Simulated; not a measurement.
# Nb2CCl2: the cost of one run

Computed with an electronic-structure code (DFT PBE+D3(BJ), scalar-relativistic, plane waves, PAW, unless a step's input says otherwise).

18 further runs of the same task are left out: 18 set aside as unsound or not needed.

## 1. The structure to begin with

The structure is trigonal, space group P-3m1 (No. 164). Conventional cell: a = 3.095 Å, b = 3.095 Å, c = 35.889 Å, α = 90.00°, β = 90.00°, γ = 120.00°. Nb (site symmetry 3m) is surrounded by 3 C at 2.07 Å and 3 Cl at 2.50 Å. C (site symmetry -3m) is surrounded by 6 Nb at 2.07 Å. Cl (site symmetry 3m) has 3 Nb at 2.50 Å as nearest neighbours.

Coordinates:

```
Nb C Cl
1.0
     3.09500    0.00000    0.00000
    -1.54750    2.68035    0.00000
     0.00000    0.00000   35.88908
Nb C Cl
2 1 2
Cartesian
  0.0000 1.7869 18.0545
  1.5475 0.8934 15.9455
  0.0000 0.0000 17.0000
  1.5475 0.8934 19.8060
  0.0000 1.7869 14.1940
```

This is the geometry of the first run shown, built on a cell relaxed beforehand with the same method.

## 2. The scan

Atoms count from 1 in the order of the input.

The lattice constant and the thickness of a sheet are varied, nothing relaxed.

- lattice constant a of the sheet (both vectors scaled alike): 7 values from 3.095 to 3.490 Å
- thickness: height of Cl4 above Cl5, all heights scaled alike: 7 values from 5.312 to 6.211 Å

Nothing else is relaxed. Points are written as (first, second).

## 3. The run at (3.095 Å, 5.612 Å)

Along c the cell is not periodic, so the sheet has no images above or below.

input.yaml

```yaml
crystal:
  lattice:
    - [3.095, 0.0, 0.0]
    - [-1.5475, 2.6803486247, 0.0]
    - [0.0, 0.0, 35.8890763664]
  atoms:
    - { symbol: Nb, position: [0.3333333333, 0.6666666667, 0.5030637268] }
    - { symbol: Nb, position: [0.6666666667, 0.3333333333, 0.4442997454] }
    - { symbol: C, position: [0.0, 0.0, 0.4736817361] }
    - { symbol: Cl, position: [0.6666666667, 0.3333333333, 0.5518670862] }
    - { symbol: Cl, position: [0.3333333333, 0.6666666667, 0.395496386] }
  periodic: [true, true, false]
basis:
  ecutwfc: 420
kpoints:
  mp_grid: { grid: [12, 12, 1] }
hamiltonian:
  xc: pbe
  dispersion: d3bj
scf:
  occupations: { method: gaussian, width: 0.1 }
output:
  forces: true
  stress: true
  eigenvalues: true
```

The run is started by

```console
> dft run input.yaml --threads 1 --pin off --max-ram 3072MiB --backend cpu --events-out ev --progress --plain --runs-dir out
```

**Question.** How long does this run take on 1 thread of Arm Neoverse V1, shared host, and how much memory does it need?

About 14 s, with a peak of 0.53 GiB.
